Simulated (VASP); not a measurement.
# Hf₇C₈, nudged elastic band: which settings are enough?

Hf₇C₈, defect, 15 atoms in the cell. PBE, nudged elastic band; PAW potentials Hf_pv, C (PBE set). VASP 6.6.1.

Wanted: barrier within 0.02 eV.

Path: a Hf atom hops into a neighbouring Hf vacancy.

The series start from Moving images: 3; Force threshold EDIFFG (eV/Å): -0.05; Optimiser of the band: quasi-Newton, POTIM 0.3; Spring constant SPRING: -5; First guess of the path: IDPP. Each series keeps the choices made before it, and each single choice may use up half of a tolerance. Times cover all steps of a run.

## Moving images

| Moving images | Barrier (eV) | Time (s) |
|---|---|---|
| 1 | 5.190 | 345 |
| 3 (reference) | 5.189 | 541 |

Chosen: 1, the loosest value from which every tighter one stays within half of the tolerance.

## Force threshold EDIFFG (eV/Å)

| Force threshold EDIFFG (eV/Å) | Barrier (eV) | Time (s) |
|---|---|---|
| -0.3 | 5.201 | 292 |
| -0.1 | 5.191 | 321 |
| -0.05 | 5.190 | 345 |
| -0.02 (reference) | 5.189 | 391 |

Chosen: -0.1.

## Optimiser of the band

| Optimiser of the band | Barrier (eV) |
|---|---|
| quasi-Newton, POTIM 0.3 | 5.191 |
| quasi-Newton, POTIM 0.5 | 5.193 |
| quasi-Newton, POTIM 0.3, 2 steps kept | 5.192 |
| velocity quench, POTIM 0.1 | 5.191 |
| damped dynamics, POTIM 0.2, SMASS 0.8 | 5.191 |
| damped dynamics, POTIM 0.1, SMASS 2 (steepest descent) | 5.192 |

Chosen: quasi-Newton, POTIM 0.5; it ran faster than the first row here, though the host's load varied.

## Spring constant SPRING

| Spring constant SPRING | Barrier (eV) |
|---|---|
| -5 | 5.193 |
| -1 | 5.193 |
| -15 | 5.193 |
| 0 | 5.193 |

Chosen: -5.

## First guess of the path

| First guess of the path | Barrier (eV) | Time (s) |
|---|---|---|
| IDPP | 5.193 | 281 |
| linear | 5.191 | 269 |

Chosen: IDPP.

## All choices together

| Input | Barrier (eV) | Time (s) |
|---|---|---|
| conjugate gradient (naive) | 5.189 | 821 |
| chosen settings | 5.193 | 281 |
| reference settings throughout | 5.189 | 456 |

The tolerance is met.

The naive input against the chosen one: IBRION 2 instead of 1; NSW 60 instead of 100; EDIFFG -0.05 instead of -0.1; IMAGES 3 instead of 1.

## The input

INCAR.step1:
```
PREC     = Normal         # precision mode
ENCUT    = 400            # plane-wave cutoff, eV
EDIFF    = 1E-6           # SCF threshold, eV
ISMEAR   = 1              # smearing method
SIGMA    = 0.1            # smearing width, eV
LREAL    = F              # projectors in reciprocal space
LASPH    = T              # aspherical terms in the spheres
NELM     = 100            # most SCF steps
ALGO     = Normal         # electronic algorithm
LWAVE    = F              # write WAVECAR
LCHARG   = F              # write CHGCAR
IBRION   = 2              # ionic algorithm
NSW      = 100            # ionic steps
ISIF     = 2              # what is computed and relaxed
EDIFFG   = -0.02          # ionic threshold
POTIM    = 0.5            # step
KPAR     = 6             
```

INCAR.step3, as INCAR.step1 but for:
```
- IBRION = 2
- ISIF = 2
- EDIFFG = -0.02
- KPAR = 6
+ IBRION = 1
+ EDIFFG = -0.1
+ SPRING = -5
+ IMAGES = 1
+ KPAR = 2
```

KPOINTS:
```
k-points
0
Gamma
  4 4 4
```

00/POSCAR:
```
Hf7C8
1.0
    0.0000000000      4.6500000000      4.6500000000
    4.6500000000      0.0000000000      4.6500000000
    4.6500000000      4.6500000000      0.0000000000
Hf C
7 8
Direct
    0.2500000000      0.2500000000      0.7500000000
    0.2500000000      0.7500000000      0.2500000000
    0.2500000000      0.7500000000      0.7500000000
    0.7500000000      0.2500000000      0.2500000000
    0.7500000000      0.2500000000      0.7500000000
    0.7500000000      0.7500000000      0.2500000000
    0.7500000000      0.7500000000      0.7500000000
    0.0000000000      0.0000000000      0.0000000000
    0.9909706536      0.9909706536      0.5090293464
    0.9909706536      0.5090293464      0.9909706536
    0.9909706536      0.5090293464      0.5090293464
    0.5090293464      0.9909706536      0.9909706536
    0.5090293464      0.9909706536      0.5090293464
    0.5090293464      0.5090293464      0.9909706536
    0.5000000000      0.5000000000      0.5000000000
```

01/POSCAR:
```
Hf7C8
1.0
    0.0000000000      4.6500000000      4.6500000000
    4.6500000000      0.0000000000      4.6500000000
    4.6500000000      4.6500000000      0.0000000000
Hf C
7 8
Direct
    0.2486407152      0.2513592772      0.5168583039
    0.2505923506      0.7573172694      0.2624536780
    0.2493830431      0.7426175596      0.7704023434
    0.7573824380      0.2506169573      0.2624080558
    0.7426827286      0.2494076497      0.7703581906
    0.7503554541      0.7496445907      0.2581229518
    0.7503570383      0.7496429192      0.7748464774
   -0.0058165976     -0.0058149108      0.0228281714
    0.9940012188      0.9940154451      0.5218491568
    0.9923892394      0.5076107638      1.0186161070
    0.9505515593      0.5494484381      0.5157894577
    0.5075643829      0.9924356204      1.0186176644
    0.5500765054      0.9499234921      0.5157868416
    0.5059845505      0.5059987767      1.0098658563
    0.5058149189      0.5058166058      0.5111966322
```

02/POSCAR:
```
Hf7C8
1.0
    0.0000000000      4.6500000000      4.6500000000
    4.6500000000      0.0000000000      4.6500000000
    4.6500000000      4.6500000000      0.0000000000
Hf C
7 8
Direct
    0.2500000000      0.2500000000      0.2833333333
    0.2500000000      0.7500000000      0.2833333333
    0.2500000000      0.7500000000      0.7833333333
    0.7500000000      0.2500000000      0.2833333333
    0.7500000000      0.2500000000      0.7833333333
    0.7500000000      0.7500000000      0.2833333333
    0.7500000000      0.7500000000      0.7833333333
   -0.0090295484     -0.0090295484      0.0423628817
    1.0000000000      1.0000000000      0.5333333333
    0.9909704516      0.5090295484      1.0423628817
    0.9909704516      0.5090295484      0.5243037850
    0.5090295484      0.9909704516      1.0423628817
    0.5090295484      0.9909704516      0.5243037850
    0.5000000000      0.5000000000      1.0333333333
    0.5090295484      0.5090295484      0.5243037850
```

POSCAR.step1:
```
Hf7C8
1.0
    0.0000000000      4.6500000000      4.6500000000
    4.6500000000      0.0000000000      4.6500000000
    4.6500000000      4.6500000000      0.0000000000
Hf C
7 8
Direct
    0.2500000000      0.2500000000      0.7500000000
    0.2500000000      0.7500000000      0.2500000000
    0.2500000000      0.7500000000      0.7500000000
    0.7500000000      0.2500000000      0.2500000000
    0.7500000000      0.2500000000      0.7500000000
    0.7500000000      0.7500000000      0.2500000000
    0.7500000000      0.7500000000      0.7500000000
    0.0000000000      0.0000000000      0.0000000000
    0.0000000000      0.0000000000      0.5000000000
    0.0000000000      0.5000000000      0.0000000000
    0.0000000000      0.5000000000      0.5000000000
    0.5000000000      0.0000000000      0.0000000000
    0.5000000000      0.0000000000      0.5000000000
    0.5000000000      0.5000000000      0.0000000000
    0.5000000000      0.5000000000      0.5000000000
```

POSCAR.step2:
```
Hf7C8
1.0
    0.0000000000      4.6500000000      4.6500000000
    4.6500000000      0.0000000000      4.6500000000
    4.6500000000      4.6500000000      0.0000000000
Hf C
7 8
Direct
    0.2500000000      0.2500000000      1.2500000000
    0.2500000000      0.7500000000      0.2500000000
    0.2500000000      0.7500000000      0.7500000000
    0.7500000000      0.2500000000      0.2500000000
    0.7500000000      0.2500000000      0.7500000000
    0.7500000000      0.7500000000      0.2500000000
    0.7500000000      0.7500000000      0.7500000000
    0.0000000000      0.0000000000      0.0000000000
    0.0000000000      0.0000000000      0.5000000000
    0.0000000000      0.5000000000      0.0000000000
    0.0000000000      0.5000000000      0.5000000000
    0.5000000000      0.0000000000      0.0000000000
    0.5000000000      0.0000000000      0.5000000000
    0.5000000000      0.5000000000      0.0000000000
    0.5000000000      0.5000000000      0.5000000000
```

Commands (each step's output is kept before the next begins):
```
cat potpaw_PBE.64/Hf_pv/POTCAR potpaw_PBE.64/C/POTCAR > POTCAR
cp INCAR.step1 INCAR
cp POSCAR.step1 POSCAR
mpirun -np 6 vasp_std > vasp.out
cp POSCAR.step2 POSCAR
mpirun -np 6 vasp_std > vasp.out
# 00 and 02 hold the relaxed ends, the second shifted as a whole so that the mean position stays; the images between are interpolated (pair-distance (IDPP))
cp INCAR.step3 INCAR
mpirun -np 2 vasp_std > vasp.out
```

The naive input happens to agree within the tolerance here, in 821 s.

Limits: the cell holds 15 atoms, so the vacancy or interstitial meets its own images and the barrier isn't that of a lone defect; the middle image stays on the straight, symmetric line between the sites; a way around it wasn't tried; a single image in the middle can't show two humps with a dip between them, and says nothing of the springs.

The chosen input took VASP 6.6.1 281 s on up to 6 cores (Intel Xeon Platinum 8488C (Sapphire Rapids)), a shared host.
